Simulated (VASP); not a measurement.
# Sn (Fd-3m) in VASP: notebook

The runs below take Sn through relaxation of cell and atoms, with r2SCAN.

All numbers are computed with VASP 6.6.1; they aren't measurements. Logs are shortened: lines on timing, memory, paths and dates and some standing lists are left out, and cuts for length are marked.

## (1) The structure

The structure is cubic, space group Fd-3m (No. 227). The conventional cell has a = 6.467 Å, b = 6.467 Å, c = 6.467 Å, α = 90.00°, β = 90.00°, γ = 90.00°. Sn (site symmetry -43m) has 4 Sn at 2.80 Å as nearest neighbours.

The cell was built by a generator and needn't be a form met in nature.

## (2) Relaxation of cell and atoms, r2SCAN

INCAR

```
ALGO     = Normal         # electronic algorithm
EDIFF    = 1E-6           # SCF threshold, eV
EDIFFG   = -0.01          # ionic threshold
ENCUT    = 600            # plane-wave cutoff, eV
IBRION   = 2              # ionic algorithm
ISIF     = 3              # what is computed and relaxed
ISMEAR   = 0              # smearing method
LASPH    = T              # aspherical terms in the spheres
LCHARG   = F              # write CHGCAR
LMIXTAU  = T            
LREAL    = F              # projectors in reciprocal space
LWAVE    = F              # write WAVECAR
METAGGA  = R2SCAN         # meta-GGA
NELM     = 80             # most SCF steps
NSW      = 90             # ionic steps
PREC     = Accurate       # precision mode
SIGMA    = 0.03           # smearing width, eV
```

KPOINTS

```
k-points
0
Gamma
  10 10 10
```

POSCAR

```
Sn
1.0
    0.0000000000      3.2333428000      3.2333428000
    3.2333428000      0.0000000000      3.2333428000
    3.2333428000      3.2333428000      0.0000000000
Sn
2
Direct
    0.0000000000      0.0000000000      0.0000000000
    0.2500000000      0.2500000000      0.2500000000
```

Potentials or basis: VASP PAW PBE potentials, release 64 (Sn_d).

The run is started by

```bash
cat potpaw_PBE.64/Sn_d/POTCAR > POTCAR
mpirun -np 1 vasp_std > vasp.out
```

OUTCAR:

```text
EDIFF = 1E-6
   EDIFFG = -0.01
   ENCUT = 600
   IBRION = 2
   ISIF = 3
   ISMEAR = 0
   LASPH = T
   LREAL = F
   METAGGA = R2SCAN
   NELM = 80
   NSW = 90
   PREC = Accurate

 ion  position               nearest neighbor table
   1  0.000  0.000  0.000-   2 2.80   2 2.80   2 2.80   2 2.80
   2  0.250  0.250  0.250-   1 2.80   1 2.80   1 2.80   1 2.80

  LATTYP: Found a face centered cubic cell.
 ALAT       =     6.4666856000

  Lattice vectors:

 A1 = (   0.0000000000,   3.2333428000,   3.2333428000)
 A2 = (   3.2333428000,   0.0000000000,   3.2333428000)
 A3 = (   3.2333428000,   3.2333428000,   0.0000000000)

Analysis of symmetry for initial positions (statically):
=====================================================================
 Subroutine PRICEL returns:
 Original cell was already a primitive cell.

 Routine SETGRP: Setting up the symmetry group for a
 face centered cubic supercell.

 Subroutine GETGRP returns: Found 48 space group operations
 (whereof 24 operations were pure point group operations)
 out of a pool of 48 trial point group operations.

The static configuration has the point symmetry T_d .
 The point group associated with its full space group is O_h .

Analysis of symmetry for dynamics (positions and initial velocities):
=====================================================================
 Subroutine PRICEL returns:
 Original cell was already a primitive cell.

 Routine SETGRP: Setting up the symmetry group for a
 face centered cubic supercell.

 Subroutine GETGRP returns: Found 48 space group operations
 (whereof 24 operations were pure point group operations)
 out of a pool of 48 trial point group operations.

The dynamic configuration has the point symmetry T_d .
 The point group associated with its full space group is O_h .

 Subroutine INISYM returns: Found 48 space group operations
 (whereof 24 operations are pure point group operations),
 and found     1 'primitive' translations

----------------------------------------------------------------------------------------

                                     Primitive cell

  volume of cell :      67.6060

  direct lattice vectors                    reciprocal lattice vectors
     0.000000000  3.233342800  3.233342800    -0.154638723  0.154638723  0.154638723
     3.233342800  0.000000000  3.233342800     0.154638723 -0.154638723  0.154638723
     3.233342800  3.233342800  0.000000000     0.154638723  0.154638723 -0.154638723

  length of vectors
     4.572637240  4.572637240  4.572637240     0.267842124  0.267842124  0.267842124

  position of ions in fractional coordinates (direct lattice)
     0.000000000  0.000000000  0.000000000
     0.250000000  0.250000000  0.250000000

  ion indices of the primitive-cell ions
   primitive index   ion index
                 1           1
                 2           2

----------------------------------------------------------------------------------------

 KPOINTS: k-points

Automatic generation of k-mesh.
 Grid dimensions read from file:
 generate k-points for:   10   10   10

 Generating k-lattice:

  Cartesian coordinates                     Fractional coordinates (reciprocal lattice)
    -0.015463872  0.015463872  0.015463872     0.100000000  0.000000000  0.000000000
     0.015463872 -0.015463872  0.015463872     0.000000000  0.100000000  0.000000000
     0.015463872  0.015463872 -0.015463872     0.000000000  0.000000000  0.100000000

  Length of vectors
     0.026784212  0.026784212  0.026784212

  Shift w.r.t. Gamma in fractional coordinates (k-lattice)
     0.000000000  0.000000000  0.000000000

 Subroutine IBZKPT returns following result:
 ===========================================

 Found     47 irreducible k-points:

 Following reciprocal coordinates:
            Coordinates               Weight
  0.000000  0.000000  0.000000      1.000000
  0.100000  0.000000  0.000000      8.000000
  0.200000  0.000000  0.000000      8.000000
  0.300000  0.000000  0.000000      8.000000
  0.400000  0.000000  0.000000      8.000000
  0.500000  0.000000  0.000000      4.000000
[... 16 lines left out ...]
  0.300000  0.300000  0.000000      6.000000
  0.400000  0.300000  0.000000     24.000000
 [... further k-points ...]
   k-points           NKPTS =     47   k-points in BZ     NKDIM =     47   number of bands    NBANDS=     18
   number of dos      NEDOS =    301   number of ions     NIONS =      2
   total plane-waves  NPLWV =  64000
   dimension x,y,z NGX =    40 NGY =   40 NGZ =   40
   dimension x,y,z NGXF=    80 NGYF=   80 NGZF=   80
   ions per type =               2
   NGX,Y,Z   is equivalent  to a cutoff of  14.54, 14.54, 14.54 a.u.
   NGXF,Y,Z  is equivalent  to a cutoff of  29.09, 29.09, 29.09 a.u.
 SYSTEM =  unknown system
   PREC   = accura    normal or accurate (medium, high low for compatibility)
   ISTART =      0    job   : 0-new  1-cont  2-samecut
   ICHARG =      2    charge: 1-file 2-atom 10-const
   ISPIN  =      1    spin polarized calculation?
   LNONCOLLINEAR =      F non collinear calculations
   LSORBIT =      F    spin-orbit coupling
   LASPH  =      T    aspherical Exc in radial PAW
   ENCUT  =  600.0 eV  44.10 Ry    6.64 a.u.   9.13  9.13  9.13*2*pi/ulx,y,z
   NELM   =     80;   NELMIN=  2; NELMDL= -5     # of ELM steps
   EDIFF  = 0.1E-05   stopping-criterion for ELM
   LREAL  =      F    real-space projection
   EDIFFG = -.1E-01   stopping-criterion for IOM
   NSW    =     90    number of steps for IOM
   IBRION =      2    ionic relax: 0-MD 1-quasi-New 2-CG
   NFREE  =      1    steps in history (QN), initial steepest desc. (CG)
   ISIF   =      3    stress and relaxation
   ISYM   =      2    0-nonsym 1-usesym 2-fastsym
   POTIM  = 0.5000    time-step for ionic-motion
   TEBEG  =    0.0;   TEEND  =   0.0 temperature during run
   PSTRESS=    0.0 pullay stress
   NELECT =      28.0000    total number of electrons
   NUPDOWN=      -1.0000    fix difference up-down
   EMIN   =  10.00;   EMAX   =-10.00  energy-range for DOS
   EFERMI =   0.00;   METHOD = LEGACY
   ISMEAR =     0;   SIGMA  =   0.03  broadening in eV -4-tet -1-fermi 0-gaus
   EFERMI_NEDOS =   21; number of points for ismear=-14 and -15
   IALGO  =     38    algorithm
   IMIX   =      4    mixing-type and parameters
     AMIX     =   0.40;   BMIX     =  1.00
     AMIX_MAG =   1.60;   BMIX_MAG =  1.00
  volume/ion in A,a.u.               =      33.80       228.11
  Fermi-wavevector in a.u.,A,eV,Ry     =   1.220298  2.306028 20.260793  1.489126
  Thomas-Fermi vector in A             =   2.355520
   LORBIT       =      0    0 simple, 1 ext, 2 COOP (PROOUT), +10 PAW based schemes
   METAGGA = R2SCAN    functional components
   LHFCALC =     F    Hartree Fock is set to
   AEXX    =    0.0000 exact exchange contribution
   IVDW    =     0    specifies the selected vdW correction
   LEPSILON=     F    determine dielectric tensor
   LRPA    =     F    only Hartree local field effects (RPA)
 conjugate gradient relaxation of ions
 non-spin polarized calculation
 Gauss-broadening in eV      SIGMA  =   0.03
  energy-cutoff  :      600.00
  volume of cell :       67.61
 maximum number of plane-waves:      2279
 NGX is ok and might be reduce to    40
   NGX = 19   NGY = 19   NGZ = 19

--------------------------------------- Ionic step        1  -------------------------------------------

 number of electron      28.0000005 magnetization

 Free energy of the ion-electron system (eV)
  ---------------------------------------------------
  ext. energy  EPLUGINS =         0.00000000
  ---------------------------------------------------
  free energy    TOTEN  =       -49.47423464 eV

  energy without entropy =      -49.47418836  energy(sigma->0) =      -49.47421150

------------------------ aborting loop because EDIFF is reached ----------------------------------------

  FORCE on cell =-STRESS in cart. coord.  units (eV):
  Direction    XX          YY          ZZ          XY          YZ          ZX
  --------------------------------------------------------------------------------------
  -------------------------------------------------------------------------------------
  Total        0.9269347      0.9269347      0.9269347     -0.0000000      0.0000000     -0.0000000
  in kB       21.9671894     21.9671894     21.9671894     -0.0000000      0.0000000     -0.0000000
  external PRESSURE =      21.9671894 kB  Pullay stress =       0.0000000 kB
[... 57 lines left out ...]
  energy  without entropy=      -49.4908990712  energy(sigma->0) =      -49.49094575

--------------------------------------- Ionic step        3  -------------------------------------------

 number of electron      27.9999999 magnetization

 Free energy of the ion-electron system (eV)
  ---------------------------------------------------
  ext. energy  EPLUGINS =         0.00000000
  ---------------------------------------------------
  free energy    TOTEN  =       -49.49506275 eV

  energy without entropy =      -49.49501238  energy(sigma->0) =      -49.49503756

 E-fermi :   5.2251     XC(G=0):  -9.4267

 val. band max:        5.2165836737   @ k =   0.0000   0.0000   0.0000
 cond. band min:       5.2766265686   @ k =   0.5000   0.0000   0.0000
 fundamental gap:      0.0600428949
 Fermi energy:         5.2251275336

 k-point     1 :       0.0000    0.0000    0.0000
  band No.  band energies     occupation
      1     -17.1246      2.00000
      2     -17.1246      2.00000
      3     -17.1246      2.00000
      4     -17.0627      2.00000
      5     -17.0627      2.00000
      6     -16.7675      2.00000
[... 10 lines left out ...]
     17       7.4302      0.00000
     18       7.4302      0.00000
[... 466 lines left out ...]
      2     -17.1658      2.00000
      3     -17.0950      2.00000
      4     -16.9765      2.00000
      5     -16.9470      2.00000
      6     -16.9179      2.00000
[... 10 lines left out ...]
     17      10.8407      0.00000
     18      11.3085      0.00000

 [... further k-points ...]
[... 5 lines left out ...]
  --------------------------------------------------------------------------------------
  -------------------------------------------------------------------------------------
  Total       -0.0041460     -0.0041460     -0.0041460      0.0000000      0.0000000      0.0000000
  in kB       -0.0938699     -0.0938699     -0.0938699      0.0000000      0.0000000      0.0000000
  external PRESSURE =      -0.0938699 kB  Pullay stress =       0.0000000 kB
[... 17 lines left out ...]
  FREE ENERGIE OF THE ION-ELECTRON SYSTEM (eV)
  ---------------------------------------------------
  free  energy   TOTEN  =       -49.4950627487 eV

  energy  without entropy=      -49.4950123777  energy(sigma->0) =      -49.49503756

 reached required accuracy - stopping structural energy minimisation
```

Wall time 12 min (1 thread of AMD EPYC 9R14 (Zen 4), shared host); peak memory 0.26 GiB.

Results:

```yaml
Free_energy: -49.4951 eV
Relaxed_volume: 35.38 Å³/atom
Relaxed_cell: a = 4.643 Å, b = 4.643 Å, c = 4.643 Å, α = 60.00°, β = 60.00°, γ = 60.00°
Space_group_after_relaxing_to_0.05_Å: Fd-3m (No. 227)
Energy_gained_by_relaxing: 10.4 meV/atom
Ionic_steps: 3
Pressure_after_relaxing: 0.0 GPa
Band_gap_on_the_k_mesh: none (metal or under the smearing width)
```

Step by step:
| step | energy change (eV) | largest force (eV/Å) | pressure (GPa) | volume (Å³) |
| --- | --- | --- | --- | --- |
| 1 | 0.0000 | 0.0000 | 2.20 | 67.61 |
| 2 | -0.0168 | 0.0000 | -0.85 | 72.24 |
| 3 | -0.0208 | 0.0000 | -0.01 | 70.76 |

Final structure:
```yaml
crystal:
  lattice:
    - [0.00000, 3.28292, 3.28292]
    - [3.28292, 0.00000, 3.28292]
    - [3.28292, 3.28292, 0.00000]
  atoms:
    - { symbol: Sn, position: [0.00000, 0.00000, 0.00000] }
    - { symbol: Sn, position: [0.25000, 0.25000, 0.25000] }
```

Caveat: the PAW data sets were made with another functional, which shifts forces and pressure a little.

## (3) Relaxation of cell and atoms, r2SCAN

This run uses another cell than the first one, of 35.38 Å³/atom, 1.047 times its volume.

Edit INCAR of step 2 so:

```diff
@@ -1,4 +1,4 @@
 ALGO     = Normal         # electronic algorithm
-EDIFF    = 1E-6           # SCF threshold, eV
-EDIFFG   = -0.01          # ionic threshold
+EDIFF    = 1E-7           # SCF threshold, eV
+EDIFFG   = -0.005         # ionic threshold
 ENCUT    = 600            # plane-wave cutoff, eV
```

KPOINTS is that of step 2.

POSCAR

```
Sn                                      
1.0
   -0.0000000000      3.2829194379      3.2829194379
    3.2829194379      0.0000000000      3.2829194379
    3.2829194379      3.2829194379     -0.0000000000
  Sn            
     2
Direct
     0.0000000000000000    0.0000000000000000    0.0000000000000000
     0.2500000000000000    0.2500000000000000    0.2500000000000000
```

Potentials or basis: VASP PAW PBE potentials, release 64 (Sn_d).

The run is started by

```bash
cat potpaw_PBE.64/Sn_d/POTCAR > POTCAR
mpirun -np 1 vasp_std > vasp.out
```

OUTCAR:

```text
EDIFF = 1E-7
   EDIFFG = -0.005
   ENCUT = 600
   IBRION = 2
   ISIF = 3
   ISMEAR = 0
   LASPH = T
   LREAL = F
   METAGGA = R2SCAN
   NELM = 80
   NSW = 90
   PREC = Accurate

 ion  position               nearest neighbor table
   1  0.000  0.000  0.000-   2 2.84   2 2.84   2 2.84   2 2.84
   2  0.250  0.250  0.250-   1 2.84   1 2.84   1 2.84   1 2.84

  LATTYP: Found a face centered cubic cell.
 ALAT       =     6.5658388758

  Lattice vectors:

 A1 = (   0.0000000000,   3.2829194379,   3.2829194379)
 A2 = (   3.2829194379,   0.0000000000,   3.2829194379)
 A3 = (   3.2829194379,   3.2829194379,   0.0000000000)

Analysis of symmetry for initial positions (statically):
=====================================================================
 Subroutine PRICEL returns:
 Original cell was already a primitive cell.

 Routine SETGRP: Setting up the symmetry group for a
 face centered cubic supercell.

 Subroutine GETGRP returns: Found 48 space group operations
 (whereof 24 operations were pure point group operations)
 out of a pool of 48 trial point group operations.

The static configuration has the point symmetry T_d .
 The point group associated with its full space group is O_h .

Analysis of symmetry for dynamics (positions and initial velocities):
=====================================================================
 Subroutine PRICEL returns:
 Original cell was already a primitive cell.

 Routine SETGRP: Setting up the symmetry group for a
 face centered cubic supercell.

 Subroutine GETGRP returns: Found 48 space group operations
 (whereof 24 operations were pure point group operations)
 out of a pool of 48 trial point group operations.

The dynamic configuration has the point symmetry T_d .
 The point group associated with its full space group is O_h .

 Subroutine INISYM returns: Found 48 space group operations
 (whereof 24 operations are pure point group operations),
 and found     1 'primitive' translations

----------------------------------------------------------------------------------------

[... 109 lines left out ...]
   IALGO  =     38    algorithm
   IMIX   =      4    mixing-type and parameters
     AMIX     =   0.40;   BMIX     =  1.00
     AMIX_MAG =   1.60;   BMIX_MAG =  1.00
  volume/ion in A,a.u.               =      35.38       238.77
  Fermi-wavevector in a.u.,A,eV,Ry     =   1.201869  2.271204 19.653481  1.444490
  Thomas-Fermi vector in A             =   2.337666
   LORBIT       =      0    0 simple, 1 ext, 2 COOP (PROOUT), +10 PAW based schemes
   METAGGA = R2SCAN    functional components
   LHFCALC =     F    Hartree Fock is set to
   AEXX    =    0.0000 exact exchange contribution
   IVDW    =     0    specifies the selected vdW correction
   LEPSILON=     F    determine dielectric tensor
   LRPA    =     F    only Hartree local field effects (RPA)
 conjugate gradient relaxation of ions
 non-spin polarized calculation
 Gauss-broadening in eV      SIGMA  =   0.03
  energy-cutoff  :      600.00
  volume of cell :       70.76
 maximum number of plane-waves:      2397
 NGX is ok and might be reduce to    40
   NGX = 19   NGY = 19   NGZ = 19

 number of electron      27.9999999 magnetization

 Free energy of the ion-electron system (eV)
  ---------------------------------------------------
  ext. energy  EPLUGINS =         0.00000000
  ---------------------------------------------------
  free energy    TOTEN  =       -49.49582879 eV

  energy without entropy =      -49.49577839  energy(sigma->0) =      -49.49580359

 E-fermi :   5.2253     XC(G=0):  -9.4268

 val. band max:        5.2167276230   @ k =   0.0000   0.0000   0.0000
 cond. band min:       5.2766854899   @ k =   0.5000   0.0000   0.0000
 fundamental gap:      0.0599578668
 Fermi energy:         5.2252641613

 k-point     1 :       0.0000    0.0000    0.0000
  band No.  band energies     occupation
      1     -17.1245      2.00000
      2     -17.1245      2.00000
      3     -17.1245      2.00000
      4     -17.0626      2.00000
      5     -17.0626      2.00000
      6     -16.7674      2.00000
[... 481 lines left out ...]
      5     -16.9469      2.00000
      6     -16.9178      2.00000
[... 10 lines left out ...]
     17      10.8409      0.00000
     18      11.3087      0.00000

 [... further k-points ...]
[... 5 lines left out ...]
  --------------------------------------------------------------------------------------
  -------------------------------------------------------------------------------------
  Total       -0.0035292     -0.0035292     -0.0035292      0.0000000      0.0000000      0.0000000
  in kB       -0.0799043     -0.0799043     -0.0799043      0.0000000      0.0000000      0.0000000
  external PRESSURE =      -0.0799043 kB  Pullay stress =       0.0000000 kB

 VOLUME and BASIS-vectors are now :
 -----------------------------------------------------------------------------
  energy-cutoff  :      600.00
  volume of cell :       70.76
      direct lattice vectors                 reciprocal lattice vectors
     0.000000000  3.282919438  3.282919438    -0.152303463  0.152303463  0.152303463
     3.282919438  0.000000000  3.282919438     0.152303463 -0.152303463  0.152303463
     3.282919438  3.282919438  0.000000000     0.152303463  0.152303463 -0.152303463

 POSITION                                       TOTAL-FORCE (eV/Angst)
 -----------------------------------------------------------------------------------
      0.00000      0.00000      0.00000         0.000000      0.000000      0.000000
      1.64146      1.64146      1.64146        -0.000000      0.000000     -0.000000
 -----------------------------------------------------------------------------------
    total drift:                               -0.000000     -0.000000      0.000000

  FREE ENERGIE OF THE ION-ELECTRON SYSTEM (eV)
  ---------------------------------------------------
  free  energy   TOTEN  =       -49.4958287937 eV

  energy  without entropy=      -49.4957783857  energy(sigma->0) =      -49.49580359

 reached required accuracy - stopping structural energy minimisation
```

Run time: 4.7 min. Hardware: 1 thread of AMD EPYC 9R14 (Zen 4), shared host; peak memory 0.24 GiB.

Results:

| Item | Value |
| --- | --- |
| Free energy | -49.4958 eV |
| Pressure after relaxing | 0.0 GPa |
| Band gap on the k mesh | none (metal or under the smearing width) |

Final structure:
```
CELL_PARAMETERS angstrom
0.00000 3.28292 3.28292
3.28292 0.00000 3.28292
3.28292 3.28292 0.00000
ATOMIC_POSITIONS crystal
Sn 0.00000 0.00000 0.00000
Sn 0.25000 0.25000 0.25000
```

Caveat: the relaxation stopped at its first step, so nothing moved; the PAW data sets were made with another functional, which shifts forces and pressure a little.
